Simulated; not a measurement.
Energy ranking of Sc2SiF2 structures

Method: DFT PBE, scalar-relativistic, plane waves, PAW. All cells share a 420 eV cutoff and Γ-centred k meshes spaced at most about 0.3 Å⁻¹ (about 0.25 or finer for metals, 2π included). No spin polarisation.

The zero of energy is the elements' standard structures at the same level (F₂ as a molecule); no fitted shifts are applied.

Temperature and zero-point effects are left out. The comparison covers the computed candidates alone.

Invented guesses were relaxed alike, and ends that match in structure were merged. ΔE counts from the first row. Coordination counts F atoms around Sc and Si (those within 1.25 times the shortest such distance or 1.15 times the sum of covalent radii, 1.27 where that leaves under three; a plus sign parts nearer from farther groups; the shortest distance is added where it exceeds 1.18 times the sum of covalent radii; a slash parts the counts of unlike sites). The ends were matched against large subsets of the Crystallography Open Database and the Materials Project, so a missing match doesn't prove that a structure is unreported.

| # | reached from | type and space group | atoms | Å³/atom | coordination | ΔE (meV/atom) | gap on mesh (eV) | in databases |
| --- | --- | --- | --- | --- | --- | --- | --- | --- |
| 1 | HoCo2B2 type (I4/mmm) | I4/mmm (No. 139) | 5 | 14.4 | Sc 4, Si 8 from 3.5 Å | 0 | 0.00 | no match |
| 2 | Ho2SeO2 type (P-3m1) | P-3m1 (No. 164) | 5 | 15.5 | Sc 4, Si 6 from 3.3 Å | 23 | 0.00 | no match |
| 3 | YCu2Sn2 type (P4/nmm) | P4/nmm (No. 129) | 10 | 14.8 | Sc 4/5, Si 9 from 3.0 Å | 379 | 0.00 | no match |
| 4 | random cell | P4/mmm (No. 123) | 5 | 23.9 | Sc 2, Si 8 from 3.4 Å | 579 | 0.00 | no match |
| 5 | random cell | P-6m2 (No. 187) | 5 | 15.3 | Sc 6, Si 2+6 from 3.2 Å | 637 | 0.00 | no match |
| 6 | random cell | P6/mmm (No. 191) | 5 | 20.8 | Sc 2, Si 6 from 3.2 Å | 1016 | 0.00 | no match |

The lowest: Space group I4/mmm (No. 139), tetragonal, a = 3.455 Å, c = 12.073 Å. Sc is surrounded by 4 F at 2.25 Å and 4 Si at 2.91 Å; Si is surrounded by 8 Sc at 2.91 Å; F has 4 Sc at 2.25 Å and 4 F at 2.44 Å. Its energy over the elements is −2.27 eV/atom. It lies below the elements, which doesn't yet make it stable against other compounds or structures. An observed structure of this formula, if there is one, may be missing.

```
Sc Si F
1.0
    -1.72744    1.72744    6.03655
     1.72744   -1.72744    6.03655
     1.72744    1.72744   -6.03655
Sc Si F
2 1 2
Direct
  0.36944 0.36944 0.00000
  0.63056 0.63056 0.00000
  0.00000 0.00000 0.00000
  0.75000 0.25000 0.50000
  0.25000 0.75000 0.50000
```

The second: Space group P-3m1 (No. 164), trigonal, a = 3.747 Å, c = 6.383 Å. Around Sc lie 4 F at 2.26–2.36 Å and 3 Si at 2.68 Å; Si has 6 Sc at 2.68 Å; F is surrounded by 4 Sc at 2.26–2.36 Å and 3 F at 2.53 Å. The shortest distance is 2.25 Å (Sc–F) in the first and 2.26 Å (Sc–F) in the second. Cells relaxed within their symmetry can be saddle points.

```
Sc Si F
1.0
     3.74705    0.00000    0.00000
    -1.87353    3.24504    0.00000
     0.00000    0.00000    6.38314
Sc Si F
2 1 2
Direct
  0.33333 0.66667 0.24860
  0.66667 0.33333 0.75140
  0.00000 0.00000 0.00000
  0.33333 0.66667 0.60284
  0.66667 0.33333 0.39716
```

Some structure types and database cells were kept out of the candidates from the start, so a known form may be missing.
